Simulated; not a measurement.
Zn started on an Al site and an Al vacancy, 4.37 Å apart on the ideal sites in wurtzite AlN, 95 atoms, charge 0

Method: DFT, PBEsol, PAW, plane waves.

Command:

```sh
dft run in.yaml --threads 8 --pin off --max-ram 118750MiB --runs-dir r --events-out ev --progress --plain --backend cuda --devices 0, --max-vram 170GiB
```

The input less its lattice and atoms (starting moments on atoms near the defect: 2 μB in all):

```yaml
crystal:
  symmetry: { detect: false }
kpoints:
  mp_grid: { grid: [1, 1, 1], shift: [0.25, 0.25, 0.25] }
hamiltonian:
  xc: pbesol
magnetization:
  spin_polarized: true
  initial_magnetization: 2
  spin_locking: { lock_magnetization: hard }
scf:
  occupations: { method: fermi_dirac, width: 0.01 }
relax:
  f_tol: 0.03
  max_steps: 80
  escape_saddle: false
  adjacent_minimum: "off"
output:
  forces: true
  eigenvalues: true
  populations: true
```

Start:

```xyz
95
Lattice="9.3414 0.0000 0.0000 0.0000 10.7866 0.0000 0.0000 0.0000 9.9671" Properties=species:S:1:pos:R:3 pbc="T T T"
Al    1.5441    0.8699    2.4849
Al    1.5598    0.8885    7.4595
Al    0.0261    3.6196    2.4619
Al    0.0264    3.5903    7.4365
Al    4.6786    0.8958    7.4762
Al    3.1494    3.6474    2.4790
Al    3.1508    3.6193    7.5113
Al    1.5345    6.2799    2.4649
Al    1.5724    6.2864    7.4691
Al    0.0034    8.9851    2.4797
Al    9.3277    9.0228    7.4289
Al    7.8085    0.8799    2.5192
Al    7.7835    0.9020    7.5316
Al    6.2270    3.6187    2.4590
Al    6.2304    3.6243    7.4788
Al    4.6405    6.2709    2.4799
Al    4.7007    6.3171    7.4852
Al    3.0827    9.0075    2.4948
Al    3.0948    8.9839    7.4523
Al    7.8076    6.2724    2.4539
Al    7.8208    6.2703    7.4587
Al    6.1879    8.9616    2.4611
Al    6.2272    9.0045    7.4605
Al    9.3285    1.7967    4.9637
Al    0.0060    1.8165    9.9324
Al    3.1238    1.7985    4.9653
Al    3.0974    1.7882    9.9547
Al    1.5725    4.5110    4.9577
Al    1.5661    4.5266    9.9457
Al    9.3162    7.2112    4.9591
Al    0.0446    7.1752    9.9439
Al    6.2833    1.7881    4.9964
Al    6.2176    1.8146    0.0019
Al    4.6914    4.5316    9.9306
Al    3.1117    7.1839    4.9841
Al    3.0961    7.2157    9.9599
Al    1.5663    9.9160    4.9608
Al    1.5633    9.8878    9.9575
Al    7.7621    4.4872    4.9658
Al    7.7702    4.5001    9.9288
Al    6.2387    7.1850    4.9806
Al    6.2345    7.1855    9.9561
Al    4.6765    9.9064    4.9828
Al    4.6370    9.8638    0.0005
Al    7.7980    9.8788    4.9797
Al    7.8220    9.9057    9.9459
N     0.0121    1.8290    1.8855
N     0.0199    1.7797    6.8563
N     3.1370    1.7724    1.8831
N     3.1100    1.7801    6.8493
N     1.5604    4.4850    1.8709
N     1.5342    4.5182    6.8688
N     9.3404    7.1261    1.8567
N     0.0203    7.1636    6.8580
N     6.2419    1.8101    1.8736
N     6.2611    1.7879    6.8623
N     4.6171    4.4970    1.8977
N     4.6819    4.5045    6.8728
N     3.1388    7.1975    1.8803
N     3.1214    7.2021    6.8854
N     1.5292    9.8954    1.9008
N     1.5613    9.9091    6.8742
N     7.7774    4.5050    1.8719
N     7.7621    4.4874    6.8540
N     6.1789    7.1813    1.9032
N     6.2471    7.1803    6.8728
N     4.6619    9.8591    1.8796
N     4.6740    9.9448    6.8551
N     7.7778    9.8881    1.9038
N     7.8096    9.8818    6.8898
N     1.5598    0.8721    4.3505
N     1.5524    0.8993    9.3379
N     9.3227    3.5722    4.3551
N     0.0132    3.6046    9.3439
N     4.6891    0.8763    4.3910
N     4.6739    0.9112    9.3598
N     3.1554    3.5883    4.3928
N     3.0990    3.6128    9.3878
N     1.5809    6.3065    4.3880
N     1.5322    6.2764    9.3691
N     9.3395    8.9861    4.3986
N     9.3183    8.9871    9.3742
N     7.8094    0.8895    4.3696
N     7.8058    0.8849    9.3604
N     6.2449    3.6158    4.3898
N     6.2315    3.6195    9.3799
N     4.6789    6.2425    4.3973
N     4.6556    6.2731    9.3492
N     3.0984    9.0019    4.3912
N     3.1119    9.0232    9.3338
N     7.8207    6.2607    4.3654
N     7.7805    6.2875    9.3548
N     6.2142    9.0045    4.3845
N     6.2327    9.0108    9.3409
Zn    4.6923    4.4950    4.9567
```

Steps:

```json
{"step": "start", "energy less the first (eV)": "0.000", "largest force component (eV/Å)": "2.969"}
{"step": "1", "energy less the first (eV)": "-1.556", "largest force component (eV/Å)": "1.672"}
{"step": "2", "energy less the first (eV)": "-2.002", "largest force component (eV/Å)": "1.374"}
{"step": "3", "energy less the first (eV)": "-2.259", "largest force component (eV/Å)": "0.161"}
{"step": "4", "energy less the first (eV)": "-2.270", "largest force component (eV/Å)": "0.113"}
{"step": "5", "energy less the first (eV)": "-2.272", "largest force component (eV/Å)": "0.039"}
{"step": "6", "energy less the first (eV)": "-2.272", "largest force component (eV/Å)": "0.004"}
```

End:

```xyz
95
Lattice="9.3414 0.0000 0.0000 0.0000 10.7866 0.0000 0.0000 0.0000 9.9671" Properties=species:S:1:pos:R:3 pbc="T T T"
Al    1.5530    0.8732    2.4955
Al    1.5519    0.8937    7.4519
Al    0.0014    3.5912    2.4783
Al    0.0043    3.5949    7.4635
Al    4.6753    0.8965    7.4186
Al    3.1228    3.6202    2.4983
Al    3.0946    3.5879    7.4415
Al    1.5531    6.2938    2.4807
Al    1.5591    6.2935    7.4621
Al    0.0037    8.9823    2.4779
Al    0.0039    8.9846    7.4666
Al    7.7954    0.8732    2.4960
Al    7.7984    0.8935    7.4552
Al    6.2122    3.6185    2.4993
Al    6.2566    3.5874    7.4507
Al    4.6698    6.3135    2.4812
Al    4.6751    6.3250    7.4618
Al    3.0886    8.9903    2.4960
Al    3.1103    8.9910    7.4532
Al    7.7920    6.2954    2.4845
Al    7.7900    6.2940    7.4646
Al    6.2606    8.9924    2.4986
Al    6.2390    8.9916    7.4543
Al    0.0047    1.8050    4.9649
Al    0.0048    1.7944    9.9535
Al    3.0901    1.8014    4.9457
Al    3.1288    1.7857    9.9254
Al    1.5505    4.5002    4.9676
Al    1.5594    4.4948    9.9500
Al    0.0037    7.1923    4.9726
Al    0.0036    7.1894    9.9529
Al    6.2616    1.7973    4.9524
Al    6.2211    1.7852    9.9290
Al    4.6739    4.5005    9.9445
Al    3.1085    7.2001    4.9693
Al    3.1114    7.2020    9.9503
Al    1.5506    9.8855    4.9760
Al    1.5598    9.8886    9.9467
Al    7.7991    4.5021    4.9729
Al    7.7871    4.4931    9.9533
Al    6.2386    7.1990    4.9718
Al    6.2348    7.2023    9.9519
Al    4.6744    9.8569    4.9482
Al    4.6745    9.8998    9.9316
Al    7.8000    9.8850    4.9773
Al    7.7903    9.8881    9.9490
N     0.0035    1.7927    1.8885
N     0.0045    1.8026    6.8674
N     2.9554    1.8919    1.8203
N     3.1054    1.7958    6.8698
N     1.5518    4.5057    1.8811
N     1.5519    4.4999    6.8728
N     0.0016    7.1898    1.8872
N     0.0036    7.1912    6.8750
N     6.3897    1.8915    1.8252
N     6.2467    1.7968    6.8735
N     4.6698    4.5140    1.8860
N     4.6800    4.5012    6.9931
N     3.1025    7.1920    1.8831
N     3.1116    7.1944    6.8733
N     1.5508    9.8814    1.8820
N     1.5531    9.8847    6.8727
N     7.7875    4.5050    1.8884
N     7.7978    4.5003    6.8767
N     6.2409    7.1931    1.8869
N     6.2385    7.1951    6.8757
N     4.6753    9.6987    1.8307
N     4.6747    9.8735    6.8676
N     7.7985    9.8816    1.8838
N     7.7962    9.8854    6.8740
N     1.5437    0.8820    4.3841
N     1.5567    0.8947    9.3486
N     0.0016    3.5997    4.3773
N     0.0032    3.5930    9.3663
N     4.6756    0.8947    4.5854
N     4.6750    0.8967    9.3349
N     3.0348    3.5615    4.3718
N     3.1192    3.5993    9.3500
N     1.5559    6.2967    4.3818
N     1.5597    6.2928    9.3627
N     0.0040    8.9818    4.3791
N     0.0037    8.9850    9.3656
N     7.8067    0.8816    4.3854
N     7.7939    0.8937    9.3520
N     6.3141    3.5596    4.3788
N     6.2299    3.5985    9.3571
N     4.6734    6.4016    4.3670
N     4.6738    6.3049    9.3704
N     3.0969    8.9966    4.3856
N     3.1124    8.9937    9.3499
N     7.7921    6.2969    4.3843
N     7.7874    6.2922    9.3663
N     6.2525    8.9960    4.3877
N     6.2372    8.9937    9.3514
Zn    4.6705    4.5081    4.9384
```

The run converged.

Time: 6.8 s of wall time on one NVIDIA GB200 with 8 processor threads, on a host shared with other runs; peak host memory 2 GiB.

**Question.** How much energy did the relaxation gain, and which atom moved most?

**Answer.** 2.27 eV in 6 steps, from a start with small random displacements; atom 49 (N) moved 0.23 Å, the median atom 0.04 Å (drift of the whole cell removed).

The moment started at 2 μB and ended at 2.0 μB; no other spin state is shown. The program warned that the state may not be the lowest. The one k point has no symmetry partners, which can distort the end along one axis.
